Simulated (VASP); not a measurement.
Write the native input for VASP 6.6.1 that does the following.

| Quantity | Value |
| --- | --- |
| Task | single point |
| Functional | PBE |
| Potentials or basis | VASP PAW PBE potentials, release 64 (S, H) |
| Cutoff | 400 eV |
| k mesh | 1 × 1 × 1 |
| Occupations | gaussian, width 0.01 eV |
| Spin | no spin polarisation |
| Further INCAR settings | ALGO = Normal; EDIFF = 1e-06; NBANDS = 11; ISYM = 0 |

The structure of SH2 lies in POSCAR:

```
H2S                                     
1.0
   12.3255669104      0.0000000000      0.0000000000
    0.0000000000     12.8255669104      0.0000000000
    0.0000000000      0.0000000000     13.3255669104
  S               H             
     1     2
Selective dynamics
Direct
     0.5240426748000004    0.5082814983000006    0.4599902109999974   F   F   F
     0.5102518241443816    0.4295442893623183    0.5260118629981948   T   T   T
     0.4639902196582149    0.5735585309096710    0.5168398112758340   T   T   T
```

The input as run:

INCAR

```
SYSTEM = H2S
PREC = Accurate
ENCUT = 400
EDIFF = 1E-6
ISMEAR = 0
SIGMA = 0.01
LREAL = .False.
LASPH = .True.
NELM = 60
ALGO = Normal
ISIF = 2
LWAVE = .False.
LCHARG = .False.
GGA = PE
NBANDS = 11
ISYM = 0
```

KPOINTS

```
Automatic mesh
0
Gamma
  1 1 1
  0 0 0
```

Potentials or basis: VASP PAW PBE potentials, release 64 (S, H).

Run with:

```console
$ cat potpaw_PBE.64/S/POTCAR potpaw_PBE.64/H/POTCAR > POTCAR
$ mpirun -np 1 vasp_gam > vasp.out
```

It gave:

```yaml
Largest_force: 0.012 eV/Å
Gap_between_the_frontier_levels: 5.37 eV
```

Run time: 65 s on 1 thread of Intel(R) Xeon(R) Platinum 8488C (Sapphire Rapids), with other jobs on the host, peak memory 0.96 GiB.
